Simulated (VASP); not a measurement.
# C₃NH: screened Coulomb integrals of an active space by constrained RPA: how much room the molecule needs

C₃NH, molecule in box, 5 atoms in the cell. PBE, constrained RPA for the effective Coulomb interaction; PAW potentials C_GW, N_GW, H_GW (PBE set).

| Room added around the molecule (Å) | Empty bands asked for | Screened Coulomb integral, mean over all pairs of target states (eV) | Bare Coulomb integral, mean over all pairs (eV) |
|---|---|---|---|
| 5 | 90 | 7.05 | 9.13 |
| 7 | 201 | 7.37 | 9.04 |
| 9 | 377 | 7.44 | 9.03 |
| 11 | 632 | 7.44 | 8.99 |

Limits: bands 8 and 9 have equal energies; bands 10 and 11 have equal energies, and equal levels are mixed arbitrarily, so single integrals with them aren't fixed.

## Input of the first row

INCAR.step1:
```
SYSTEM = HC3N
ENCUT = 420 ; PREC = Accurate
ISMEAR = -1 ; SIGMA = 0.02
LASPH = .TRUE. ; EDIFF = 1E-7
GGA = PE ; ALGO = Normal
NELM = 150 ; LWAVE = .TRUE.
LCHARG = .FALSE.
```

INCAR.step2, as INCAR.step1 but for:
```
- NELM = 150
+ NELM = 40
+ NELMIN = 12
+ NBANDS = 99
+ LOPTICS = .TRUE.
```

INCAR.step3:
```
SYSTEM = HC3N
ENCUT = 420 ; PREC = Accurate
ISMEAR = -1 ; SIGMA = 0.02
LASPH = .TRUE. ; GGA = PE
ALGO = CRPA ; NBANDS = 104
ENCUTGW = 80 ; PRECFOCK = Fast
LOCALIZED_BASIS = BLOCH ; LWAVE = .FALSE.
LCHARG = .FALSE. ; NCRPA_BANDS = 8 9 10 11
NTARGET_STATES = 8 9 10 11
```

KPOINTS:
```
k-points
0
Gamma
  1 1 1
```

POSCAR:
```
HC3N
1.0
    5.5500000000      0.0000000000      0.0000000000
    0.0000000000      9.7200000000      0.0000000000
    0.0000000000      0.0000000000      5.5800000000
C N H
3 1 1
Direct
    0.4724234200      0.6348199600      0.5291129000
    0.4971982000      0.5129989700      0.5028225800
    0.5256306300      0.3741615200      0.4728763400
    0.5497027000      0.2571039000      0.4476792100
    0.4502973000      0.7428961000      0.5523207900
```

Commands (each step's output is kept before the next begins):
```
cat potpaw_PBE.64/C_GW/POTCAR potpaw_PBE.64/N_GW/POTCAR potpaw_PBE.64/H_GW/POTCAR > POTCAR
cp INCAR.step1 INCAR
mpirun -np 8 vasp_std > vasp.out
cp INCAR.step2 INCAR
mpirun -np 8 vasp_std > vasp.out
cp INCAR.step3 INCAR
mpirun -np 8 vasp_std > vasp.out
```

VASP 6.6.1 took 7.5 s on 8 cores (Intel Xeon 6975P-C (Granite Rapids)), a shared host.
